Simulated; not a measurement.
**Two states of CrCdF6**

```xyz
8
Lattice="2.5672 4.4516 0.0365 -2.5903 4.4649 -0.0031 0.0438 -2.9546 4.7178" Properties=species:S:1:pos:R:3 pbc="T T T"
Cd   -0.0271    2.8941    2.3147
Cr    2.5351    4.4819    0.0578
F    -1.0227    1.5015    3.6767
F     1.9135    2.7462    3.6616
F    -0.6987    4.6203    3.7147
F     1.0522    4.4523    1.1915
F    -1.7385    3.1312    1.0656
F     0.7731    1.2940    1.0479
```

Single point with r2SCAN, with U_eff = 5.49 eV on Cr d, V = 1.15 eV between Cr d and F p within 2.136 Å (all-electron-ortho-atomic projectors). Cutoff 500 eV, PAW datasets, 4×4×4 (shifted by 0.5, 0.5, 0.5 steps) k mesh, fermi-dirac filling (width 0.0183 eV).

State A: no moments (no spin polarisation). State B: Cr2 up (collinear spin).

**Question.** Which state is lower, and how do they differ?

**Answer.** State B is lower by 266.1 meV an atom at zero smearing.

```tsv
state	free energy (meV/atom)	largest moment in a small sphere (μB)	net moment (μB/cell)	gap on mesh (eV)	pressure (GPa)	largest force (eV/Å)
A	266.1	0.00	0.00	2.45	-2.5	1.78
B	0.0	1.66	2.00	2.68	-2.0	1.99
```

Origin: a strained cell with displaced atoms, so it need not be a known compound. Caveats: an odd or shifted mesh can miss the band edges, so this level's true gap may be smaller; atoms or cell far from equilibrium.

Time and hardware: of two timed runs behind this (inputs of 8 atoms), the shorter took 27 s of wall time and the longer 94 s, on one thread (processor not recorded). The program was a development build.
